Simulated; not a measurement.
Theory: DFT PBE, scalar-relativistic, plane waves, PAW. Settings: cutoff 420 eV, Γ-centred meshes spaced at most about 0.3 Å⁻¹, and about 0.25 Å⁻¹ or finer for metals (2π included), Gaussian smearing. No spin polarisation.

These are static total energies at zero pressure.

Two relaxed structures of LaLu2N3:

A.

```xyz
6
Lattice="3.4828 0.0000 0.0000 -1.7414 3.0162 0.0000 0.0000 0.0000 8.6265" Properties=species:S:1:pos:R:3 pbc="T T T"
La    0.0000    0.0000    0.0000
Lu    1.7414    1.0054    5.6669
Lu    0.0000    2.0108    2.9596
N     0.0000    0.0000    4.3133
N     1.7414    1.0054    1.6125
N     0.0000    2.0108    7.0140
```

B.

```xyz
12
Lattice="3.0315 -5.2580 0.0000 3.0315 5.2580 0.0000 -2.0146 0.0000 5.7270" Properties=species:S:1:pos:R:3 pbc="T T T"
La    3.0315    3.4978    0.0000
La    3.0315   -3.4978    0.0000
Lu   -1.0073    0.0000    2.8635
Lu    2.0243    1.7051    2.8635
Lu    2.0243   -1.7051    2.8635
Lu    3.0315    0.0000    0.0000
N     3.9982    1.6725    1.5135
N     0.0503    1.6725    4.2135
N     0.0503   -1.6725    4.2135
N     3.9982   -1.6725    1.5135
N     2.9470    0.0000    4.2234
N     1.1015    0.0000    1.5037
```

**Question.** Which form is favoured at zero pressure, and by what margin per atom?

**Answer.** A is lower, by 13 meV/atom. A has La and Lu ordered on rock salt sites, space group P-3m1 (No. 164), 15.1 Å³/atom and no gap on its mesh; B has La and Lu ordered on rock salt sites, space group C2/m (No. 12), 15.2 Å³/atom and a gap of 0.11 eV. Counting N atoms around La and Lu (those within 1.25 times the shortest such distance or 1.15 times the sum of covalent radii), A and B both have La 6, Lu 6. Both come from invented guesses.

The k mesh leaves some 4 meV/atom of noise in the energy of each metallic cell. Kohn–Sham gaps at this level usually fall short of measured ones. Cells relaxed within their symmetry can be saddle points.
